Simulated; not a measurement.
**B: what a guessed cell relaxes into**

Aim: relax a trial structure of B and see where it ends.

Program: an electronic-structure code. Level of theory: DFT PBE, scalar-relativistic, plane waves, PAW. These are calculated values, not measurements.

### Step 1. Starting point

The structure is cubic, space group Fm-3m (No. 225). Conventional cell: a = 5.918 Å, b = 5.918 Å, c = 5.918 Å, α = 90.00°, β = 90.00°, γ = 90.00°. B (site symmetry 4mm) has 4 B at 1.93 Å as nearest neighbours.

Structure file:

```cif
data_structure
_symmetry_space_group_name_H-M 'P 1'
_symmetry_Int_Tables_number 1
_cell_length_a 4.1844
_cell_length_b 4.1844
_cell_length_c 4.1844
_cell_angle_alpha 60.000
_cell_angle_beta 60.000
_cell_angle_gamma 60.000
_cell_volume 51.81
loop_
_atom_site_label
_atom_site_type_symbol
_atom_site_fract_x
_atom_site_fract_y
_atom_site_fract_z
_atom_site_occupancy
B1 B 0.26898 0.73102 0.73102 1
B2 B 0.73102 0.26898 0.26898 1
B3 B 0.73102 0.26898 0.73102 1
B4 B 0.26898 0.73102 0.26898 1
B5 B 0.73102 0.73102 0.26898 1
B6 B 0.26898 0.26898 0.73102 1
```

A structure generator made this guess: random cell by space group and Wyckoff sites (Fm-3m, No. 225). The dimensions are guesses.

### Step 2. A first look at the guess

Input file input.yaml:

```yaml
crystal:
  lattice:
    - [0.0, 2.95884035, 2.95884035]
    - [2.95884035, 0.0, 2.95884035]
    - [2.95884035, 2.95884035, 0.0]
  atoms:
    - { symbol: B, position: [0.26897591, 0.73102409, 0.73102409] }
    - { symbol: B, position: [0.73102409, 0.26897591, 0.26897591] }
    - { symbol: B, position: [0.73102409, 0.26897591, 0.73102409] }
    - { symbol: B, position: [0.26897591, 0.73102409, 0.26897591] }
    - { symbol: B, position: [0.73102409, 0.73102409, 0.26897591] }
    - { symbol: B, position: [0.26897591, 0.26897591, 0.73102409] }
basis:
  ecutwfc: 420
kpoints:
  mp_grid: { grid: [6, 6, 6] }
hamiltonian:
  xc: pbe
scf:
  occupations: { method: gaussian, width: 0.1 }
  lower_state_search: "off"
output:
  forces: true
  stress: true
  eigenvalues: true
```

Launch:

```sh
$ dft run input.yaml --threads 1 --pin off --max-ram 2560MiB --backend cpu --events-out ev --progress --plain --runs-dir out
```

The log of the run (excerpt; [...] marks lines left out):

```text
[...]
SCF converged after 6 iterations
Free energy (F): -928.703035 eV
[...]
E sigma→0 (E₀):  -928.700369 eV
Entropy (-TS):   -0.005332 eV (-0.889 meV/atom)
Fermi energy:    7.456610 eV
[...]
--- Forces (eV/Å), atoms counted from 1 ---
  atom   1  B      0.45442265    -0.00000000     0.00000000
  atom   2  B     -0.45442265     0.00000000    -0.00000000
  atom   3  B      0.00000000     0.45442265     0.00000000
  atom   4  B     -0.00000000    -0.45442265    -0.00000000
  atom   5  B     -0.00000000     0.00000000     0.45442265
  atom   6  B     -0.00000000    -0.00000000    -0.45442265
[...]
--- Stress (GPa, compression-positive) ---
      -36.317956       0.000000      -0.000000
        0.000000     -36.317956       0.000000
        0.000000      -0.000000     -36.317956
  P = ⅓ Tr σ = -36.3180 GPa (-363.180 kbar)
--- Band table (eV; the first three rows and the last of 16) ---
  k-point 0: bands = ["-6.8699", "0.0579", "3.4196", "3.4196", "3.4196", "3.6005", "3.6005", "3.6005", "6.0368", "6.0368", "6.0368", "10.1895", "10.1895", "13.2372", "14.5447"]
[...]
```

Wall time 0.53 s (1 thread of Intel Xeon 6975P-C (Granite Rapids), shared host); peak memory 0.31 GiB.

From the probe: pressure -36.3 GPa, largest force 0.45 eV/Å, gap on this mesh none (metal). A cheap, loose relaxation comes first.

### Step 3. A loose first relaxation

Changes to input.yaml since step 2:

```diff
@@ -25 +25,6 @@
   eigenvalues: true
+relax:
+  adjacent_minimum: "off"
+  f_tol: 0.04
+  max_steps: 70
+  cell: { stress_tol: 0.4 }
```

Launch:

```sh
$ dft run input.yaml --threads 1 --pin off --max-ram 2560MiB --backend cpu --events-out ev --progress --plain --runs-dir out
```

The log of the run:

```text
Warning: RAYON_NUM_THREADS=1 ignored (pool sized by the plan → 1); use --threads N
Engine: dft, x86_64-unknown-linux-gnu
Pseudopotentials: kind: paw
Pseudopotential: B, paw, valence charge 3, recommended cutoff 420 eV (normal), B.paw
Functional definition: PBE
  parameter kappa = 0.804
  parameter beta = 0.06672455060314922
  exchange = pbe_x(kappa = kappa, mu = beta*pi^2/3)
  correlation = pbe_c(beta = beta)
Crystal: 6 atoms, lattice volume = 51.808 Å³
Basis set: ecut = 420 eV, 965 PW (Γ), exchange–correlation on 60×60×60 points (8 copies of the dense FFT grid, shifted against one another)
Bands: 15, of which v1, the nominal top of the filled ones, is band 9 counted from 1 (8 counted from 0)
Symmetry: 48 space group operations
Space group: Fm-3m (ITA 225), of the structure as read, at distance tolerance 3.7e-5 Å
k-points: 16 of 216
Non-local potential: B, projectors of the file, l = 0: 2, l = 1: 2, l = 2: 1
PAW form: soft (Blöchl's): semilocal exchange-correlation on the pseudo side does not see the compensation charge
PAW one-centre angular grid: B, 110 points (default); XC on 64 Gauss nodes
Initial density: superposition of atomic densities (neutral atoms: chi_scale 0, normalization atom), corrected by the library's trained network
Initial wavefunctions: pseudopotential atomic-orbital guess
Functional: x = pbe(κ = 0.804, μ = 0.2195149727645171), c = pbe(β = 0.06672455060314922)
SCF iter   1: F=—  HF=-928.704533 eV  |F-HF|=—  |Δ(HF+E_count)|=         —  Δρ=5.49e-3  dr2=2.03e-2  ethr=1.77e-3  ⟨swp⟩=5.6  Hψ=1290  notcnv=0
preconditioner: auto → none  [insulator: Δε(μ)=0.105 eV  Ē_g=9.589 eV  σ=0.100 eV  W_gap=0.54  n_scr=14 (ndim 8)  ℏωp=21.9 eV  f_vac=0.000  D(μ)=1.39/eV (n_scr^D=14)  ε∞_Penn≈6.2]
SCF iter   2: F=—  HF=-928.702101 eV  |F-HF|=—  |Δ(HF+E_count)|=   2.43e-3  Δρ=2.37e-3  dr2=1.74e-3  ethr=1.13e-4  ⟨swp⟩=2.6  Hψ=489  notcnv=0
SCF iter   3: F=—  HF=-928.702680 eV  |F-HF|=—  |Δ(HF+E_count)|=   5.79e-4  Δρ=1.21e-3  dr2=3.53e-4  ethr=9.66e-6  ⟨swp⟩=2.2  Hψ=348  notcnv=0
SCF iter   4: F=—  HF=-928.702976 eV  |F-HF|=—  |Δ(HF+E_count)|=   2.96e-4  Δρ=4.68e-4  dr2=5.38e-5  ethr=1.96e-6  ⟨swp⟩=1.6  Hψ=277  notcnv=0
SCF iter   5: F=—  HF=-928.703033 eV  |F-HF|=—  |Δ(HF+E_count)|=   5.64e-5  Δρ=9.20e-5  dr2=2.06e-6  ethr=2.99e-7  ⟨swp⟩=2.1  Hψ=327  notcnv=0
SCF iter   6: F=-928.703035 eV  HF=-928.703035 eV  |F-HF|=1.70e-8  |Δ(HF+E_count)|=   1.96e-6  Δρ=9.12e-6  dr2=1.99e-8  ethr=5.56e-10  ⟨swp⟩=6.4  Hψ=1227  notcnv=0
SCF 1 converged in 6 iterations: F = -928.703035 eV  dr2 = 1.99e-8
relax step   1: F+E_penalty+E_count = -928.70303481 eV  Δ(F+E_penalty+E_count) = +0.000e0 eV  max|allowed force component| = 4.544e-1 eV/Å  Δτ_max = 0.0000 Å  P = -36.318 GPa  Ω = 51.808 Å³  (6 SCF iters, dr2 threshold 1.00e-7 eV, accepted)
Crystal: 6 atoms, lattice volume = 44.742 Å³
Basis set: ecut = 420 eV, 893 PW (Γ), exchange–correlation on 60×60×60 points (8 copies of the dense FFT grid, shifted against one another)
Initial density: handed on by an earlier stage of this run
Initial wavefunctions: those handed on with the density
iter 1 solved again at ethr=3.74e-4 eV; its pass at ethr=3.10e-3 eV (dr2=6.73e-2 eV) is discarded
SCF iter   1: F=—  HF=-930.244736 eV  |F-HF|=—  |Δ(HF+E_count)|=         —  Δρ=1.10e-2  dr2=7.11e-2  ethr=3.74e-4  ⟨swp⟩=1.0  Hψ=1739  notcnv=0
preconditioner: auto → Kerker (q_TF=auto, 2.344 Å⁻¹)  [metal: Δε(μ)=0.095 eV  Ē_g=10.725 eV  σ=0.100 eV  W_gap=0.50  n_scr=14 (ndim 8)  ℏωp=23.6 eV  f_vac=0.000  D(μ)=1.38/eV (n_scr^D=14)]
SCF iter   2: F=—  HF=-930.229311 eV  |F-HF|=—  |Δ(HF+E_count)|=   1.54e-2  Δρ=6.83e-3  dr2=2.90e-2  ethr=3.74e-4  ⟨swp⟩=1.0  Hψ=240  notcnv=0
SCF iter   3: F=—  HF=-930.220505 eV  |F-HF|=—  |Δ(HF+E_count)|=   8.81e-3  Δρ=1.14e-3  dr2=7.21e-4  ethr=1.61e-4  ⟨swp⟩=2.2  Hψ=381  notcnv=0
SCF iter   4: F=—  HF=-930.220827 eV  |F-HF|=—  |Δ(HF+E_count)|=   3.21e-4  Δρ=2.27e-4  dr2=2.32e-5  ethr=4.01e-6  ⟨swp⟩=2.2  Hψ=393  notcnv=0
SCF iter   5: F=—  HF=-930.220828 eV  |F-HF|=—  |Δ(HF+E_count)|=   8.95e-7  Δρ=4.55e-5  dr2=6.30e-7  ethr=1.29e-7  ⟨swp⟩=2.4  Hψ=396  notcnv=0
SCF iter   6: F=-930.220829 eV  HF=-930.220829 eV  |F-HF|=1.07e-8  |Δ(HF+E_count)|=   1.37e-6  Δρ=4.21e-6  dr2=4.32e-9  ethr=3.33e-9  ⟨swp⟩=5.4  Hψ=1176  notcnv=0
SCF 2 converged in 6 iterations: F = -930.220829 eV  dr2 = 4.32e-9
relax step   2: F+E_penalty+E_count = -930.22082912 eV  Δ(F+E_penalty+E_count) = -1.518e0 eV  max|allowed force component| = 9.173e-1 eV/Å  Δτ_max = 0.0398 Å  P = -22.064 GPa  Ω = 44.742 Å³  energy of the carried Pulay correction = +1.165e-2 eV  (6 SCF iters, dr2 threshold 6.00e-7 eV, accepted)
Crystal: 6 atoms, lattice volume = 39.742 Å³
Basis set: ecut = 420 eV, 749 PW (Γ), exchange–correlation on 60×60×60 points (8 copies of the dense FFT grid, shifted against one another)
iter 1 solved again at ethr=2.41e-3 eV; its pass at ethr=3.10e-3 eV (dr2=4.34e-1 eV) is discarded
SCF iter   1: F=—  HF=-931.019115 eV  |F-HF|=—  |Δ(HF+E_count)|=         —  Δρ=2.51e-2  dr2=4.36e-1  ethr=2.41e-3  ⟨swp⟩=1.0  Hψ=1803  notcnv=0
preconditioner: auto → none  [insulator: Δε(μ)=0.151 eV  Ē_g=11.712 eV  σ=0.100 eV  W_gap=0.56  n_scr=14 (ndim 8)  ℏωp=25.0 eV  f_vac=0.000  D(μ)=2.43/eV (n_scr^D=26)  ε∞_Penn≈5.6]
SCF iter   2: F=—  HF=-930.867449 eV  |F-HF|=—  |Δ(HF+E_count)|=   1.52e-1  Δρ=5.39e-3  dr2=1.22e-2  ethr=2.41e-3  ⟨swp⟩=2.5  Hψ=456  notcnv=0
SCF iter   3: F=—  HF=-930.864687 eV  |F-HF|=—  |Δ(HF+E_count)|=   2.76e-3  Δρ=2.59e-3  dr2=1.71e-3  ethr=6.77e-5  ⟨swp⟩=2.6  Hψ=370  notcnv=0  defer=1
SCF iter   4: F=—  HF=-930.864740 eV  |F-HF|=—  |Δ(HF+E_count)|=   5.29e-5  Δρ=6.31e-4  dr2=1.05e-4  ethr=9.51e-6  ⟨swp⟩=1.0  Hψ=239  notcnv=0  defer=1
SCF iter   5: F=—  HF=-930.864752 eV  |F-HF|=—  |Δ(HF+E_count)|=   1.20e-5  Δρ=7.86e-5  dr2=1.50e-6  ethr=5.83e-7  ⟨swp⟩=2.0  Hψ=381  notcnv=0  defer=1
SCF iter   6: F=-930.864753 eV  HF=-930.864753 eV  |F-HF|=2.70e-9  |Δ(HF+E_count)|=   7.45e-7  Δρ=3.74e-6  dr2=3.61e-9  ethr=3.33e-9  ⟨swp⟩=6.2  Hψ=1177  notcnv=0
SCF 3 converged in 6 iterations: F = -930.864753 eV  dr2 = 3.61e-9
relax step   3: F+E_penalty+E_count = -930.86475309 eV  Δ(F+E_penalty+E_count) = -6.439e-1 eV  max|allowed force component| = 3.645e-3 eV/Å  Δτ_max = 0.0727 Å  P = -2.486 GPa  Ω = 39.742 Å³  energy of the carried Pulay correction = +2.098e-2 eV  (6 SCF iters, dr2 threshold 6.00e-7 eV, accepted)
Crystal: 6 atoms, lattice volume = 39.331 Å³
iter 1 solved again at ethr=3.38e-6 eV; its pass at ethr=3.10e-3 eV (dr2=6.08e-4 eV) is discarded
SCF iter   1: F=—  HF=-930.868936 eV  |F-HF|=—  |Δ(HF+E_count)|=         —  Δρ=1.09e-3  dr2=5.88e-4  ethr=3.38e-6  ⟨swp⟩=1.5  Hψ=1335  notcnv=0
preconditioner: auto → none  [insulator: Δε(μ)=0.115 eV  Ē_g=11.816 eV  σ=0.100 eV  W_gap=0.58  n_scr=14 (ndim 8)  ℏωp=25.1 eV  f_vac=0.000  D(μ)=2.90/eV (n_scr^D=26)  ε∞_Penn≈5.5]
SCF iter   2: F=—  HF=-930.868737 eV  |F-HF|=—  |Δ(HF+E_count)|=   1.98e-4  Δρ=4.07e-4  dr2=6.57e-5  ethr=3.27e-6  ⟨swp⟩=2.0  Hψ=382  notcnv=0
SCF iter   3: F=—  HF=-930.868723 eV  |F-HF|=—  |Δ(HF+E_count)|=   1.40e-5  Δρ=7.14e-5  dr2=1.46e-6  ethr=3.65e-7  ⟨swp⟩=2.1  Hψ=386  notcnv=0
SCF iter   4: F=-930.868723 eV  HF=-930.868724 eV  |F-HF|=2.60e-7  |Δ(HF+E_count)|=   2.88e-7  Δρ=2.20e-5  dr2=3.52e-7  ethr=3.33e-9  ⟨swp⟩=5.6  Hψ=1137  notcnv=0
SCF 4 converged in 4 iterations: F = -930.868723 eV  dr2 = 3.52e-7
relax step   4: F+E_penalty+E_count = -930.86872333 eV  Δ(F+E_penalty+E_count) = -3.970e-3 eV  max|allowed force component| = 2.687e-4 eV/Å  Δτ_max = 0.0002 Å  P = +0.039 GPa  Ω = 39.331 Å³  energy of the carried Pulay correction = +2.179e-2 eV  (4 SCF iters, dr2 threshold 6.00e-7 eV, accepted)
Basis set: ecut = 420 eV, 749 PW (Γ), exchange–correlation on 54×54×54 points (8 copies of the dense FFT grid, shifted against one another)
Initial wavefunctions: pseudopotential atomic-orbital guess (no wavefunctions were taken with the density)
iter 1 solved again at ethr=6.29e-8 eV; its pass at ethr=3.10e-3 eV (dr2=1.13e-5 eV) is discarded
SCF iter   1: F=—  HF=-930.862021 eV  |F-HF|=—  |Δ(HF+E_count)|=         —  Δρ=3.85e-4  dr2=5.58e-6  ethr=6.29e-8  ⟨swp⟩=3.1  Hψ=1931  notcnv=0
preconditioner: auto → none  [insulator: Δε(μ)=0.116 eV  Ē_g=11.816 eV  σ=0.100 eV  W_gap=0.58  n_scr=14 (ndim 8)  ℏωp=25.1 eV  f_vac=0.000  D(μ)=2.91/eV (n_scr^D=26)  ε∞_Penn≈5.5]
SCF iter   2: F=—  HF=-930.862054 eV  |F-HF|=—  |Δ(HF+E_count)|=   3.31e-5  Δρ=1.95e-4  dr2=1.36e-6  ethr=3.10e-8  ⟨swp⟩=2.0  Hψ=386  notcnv=0
SCF iter   3: F=—  HF=-930.862064 eV  |F-HF|=—  |Δ(HF+E_count)|=   9.73e-6  Δρ=1.83e-5  dr2=1.54e-7  ethr=7.54e-9  ⟨swp⟩=2.0  Hψ=386  notcnv=0
SCF iter   4: F=-930.862064 eV  HF=-930.862064 eV  |F-HF|=9.56e-11  |Δ(HF+E_count)|=   8.71e-9  Δρ=2.19e-6  dr2=9.10e-10  ethr=2.13e-11  ⟨swp⟩=4.4  Hψ=1174  notcnv=0
SCF 5 converged in 4 iterations: F = -930.862064 eV  dr2 = 9.10e-10
relax step   5: F+E_penalty+E_count = -930.86206404 eV  Δ(F+E_penalty+E_count) = +6.659e-3 eV  max|allowed force component| = 1.230e-3 eV/Å  Δτ_max = 0.0000 Å  P = -0.252 GPa  Ω = 39.331 Å³  stress off target by 2.52e-1 GPa  SCF on the basis re-selected at this cell (its energy is not comparable with the rows above)  (4 SCF iters)
basis re-selected at this cell: Δ(F+E_penalty+E_count) = +6.659e-3 eV, ΔP = -0.291 GPa vs the last step (what re-selecting the basis moved, of the pressure what is left beyond the Pulay correction that the steps carried, after the strain that the cell walked since its last selection, with what the two solves' SCF thresholds leave and, on support functions, any second-order correction that the steps lacked; it is no measure of the basis error at this ecutwfc). The dense FFT grid was sized anew with the basis: this SCF ran on 27×27×27 points, the steps before it on 30×30×30, so part of this shift can come from that change (see relax.cell in the input reference). This SCF's stress stands 2.52e-1 GPa from its target on what of the cell is left free (relax.cell.stress_tol is 4.00e-1 GPa) and its largest allowed force component is 1.23e-3 eV/Å (relax.f_tol is 4.00e-2 eV/Å): within both
SCF converged after 4 iterations
Free energy (F): -930.862064 eV
Harris-Foulkes:  -930.862064 eV  (|F-HF|=9.56e-11)
Internal energy: -930.847512 eV  (E = F + TS)
E sigma→0 (E₀):  -930.854788 eV
Entropy (-TS):   -0.014552 eV (-2.425 meV/atom)
Fermi energy:    11.052771 eV
--- Per-component energies (eV) ---
  E_band       = 80.469039
  E_kinetic    = 290.177319
  E_local      = -66.111926  (includes V_loc(G=0)·N_el)
  E_nonlocal   = 70.075487
  E_hartree    = 15.749987
  E_xc         = -193.323754
  E_vxc        = -229.783068  (∫ρ·V_xc dr)
  E_paw        = -470.923206  (= ΣΔE_a)
  E_vpaw       = -15.388593  (= ΣTr[D̂ρ^β])
  E_aug_tail   = -0.000022  (compensation charges beyond the density's cutoff)
  E_ewald      = -576.491398
  E_smearing   = -0.014552  (= −TS)
  E_closure    = -0.000000  (closes the sum)
  Σ components = -930.862064   (vs F -930.862064, Δ=0.00e0)
--- Forces (eV/Å), atoms counted from 1 ---
  atom   1  B     -0.00122975     0.00000000     0.00000000
  atom   2  B      0.00122975    -0.00000000    -0.00000000
  atom   3  B     -0.00000000    -0.00122975    -0.00000000
  atom   4  B      0.00000000     0.00122975     0.00000000
  atom   5  B     -0.00000000    -0.00000000    -0.00122975
  atom   6  B      0.00000000     0.00000000     0.00122975
  max |Σ_I F_I| component: 2.35e-19 eV/Å
--- Stress (GPa, compression-positive) ---
       -0.252394      -0.000000      -0.000000
       -0.000000      -0.252394       0.000000
       -0.000000      -0.000000      -0.252394
  P = ⅓ Tr σ = -0.2524 GPa (-2.524 kbar)
--- Band table (eV; the first three rows and the last of 16) ---
  k-point 0: bands = ["-5.5490", "1.6716", "5.8615", "5.8615", "5.8615", "7.6505", "7.6505", "7.6505", "8.7003", "8.7003", "8.7003", "15.5219", "15.5219", "16.2237", "17.8799"]
  k-point 1: bands = ["-5.2191", "1.1542", "4.4985", "5.7135", "5.7135", "6.9832", "7.2479", "7.2479", "9.4037", "9.4037", "10.7278", "16.2413", "16.2413", "17.5088", "19.2540"]
  k-point 2: bands = ["-4.2389", "-0.6235", "4.0021", "5.6202", "5.6202", "5.6932", "6.4789", "6.4789", "11.1443", "11.1443", "13.6263", "16.0437", "16.0437", "19.9885", "19.9885"]
  k-point 15: bands = ["-1.9249", "-0.8181", "-0.0783", "1.3202", "5.0602", "6.9155", "8.3336", "10.7918", "11.1218", "12.6739", "15.0256", "15.6634", "18.7290", "18.9241", "19.2017"]
--- Relaxed structure (4 steps of the walk, 4 accepted, 1 SCFs on fresh bases) ---
  F+E_penalty+E_count = -930.86206404 eV   max|allowed force component| = 1.230e-3 eV/Å   (the final SCF, on the basis selected at the relaxed cell)
  cell:  # Å, volume = 39.3315 Å³
    - [-1.4569580299768092e-34, 2.6992105763953873, 2.6992105763953873]
    - [2.6992105763953873, 3.0333387526538813e-34, 2.6992105763953873]
    - [2.6992105763953873, 2.6992105763953873, 2.0699948883638324e-34]
  atoms:
    - { symbol: B, position: [0.24998705831391743, 0.7500129416860826, 0.7500129416860826] }
    - { symbol: B, position: [0.7500129416860827, 0.24998705831391732, 0.24998705831391732] }
    - { symbol: B, position: [0.7500129416860826, 0.24998705831391743, 0.7500129416860826] }
    - { symbol: B, position: [0.24998705831391732, 0.7500129416860827, 0.24998705831391732] }
    - { symbol: B, position: [0.7500129416860826, 0.7500129416860826, 0.24998705831391743] }
    - { symbol: B, position: [0.24998705831391732, 0.24998705831391732, 0.7500129416860827] }
```

It took 2.5 s on 1 thread of Intel Xeon 6975P-C (Granite Rapids), shared host; peak memory 0.32 GiB.

Step by step:

| step | E - E(step 1) (eV/cell) | largest force component (eV/Å) | pressure (GPa) | volume (Å³) |
| --- | --- | --- | --- | --- |
| 1 | 0.0000 | 0.4544 | -36.32 | 51.81 |
| 2 | -1.5178 | 0.9173 | -22.06 | 44.74 |
| 3 | -2.1617 | 0.0036 | -2.49 | 39.74 |
| 4 | -2.1657 | 0.0003 | 0.04 | 39.33 |
| 5 | -2.1590 | 0.0012 | -0.25 | 39.33 |

Step 1 is the start. Step 5 repeats the geometry before it on a plane-wave basis chosen anew for that cell, so its energy need not be comparable with the rows above.

Lengths and angles in the start's conventional setting:

|  | before | after | change |
| --- | --- | --- | --- |
| a (Å) | 5.918 | 5.398 | -8.8 % |
| b (Å) | 5.918 | 5.398 | -8.8 % |
| c (Å) | 5.918 | 5.398 | -8.8 % |
| volume (Å³/atom) | 8.63 | 6.56 | -24.1 % |
| shortest distance (Å) | 1.933 | 1.909 | -1.3 % |
| space group (0.01 Å) | Fm-3m | Pm-3m | changed |

(Part 1 of 2 ends here.)
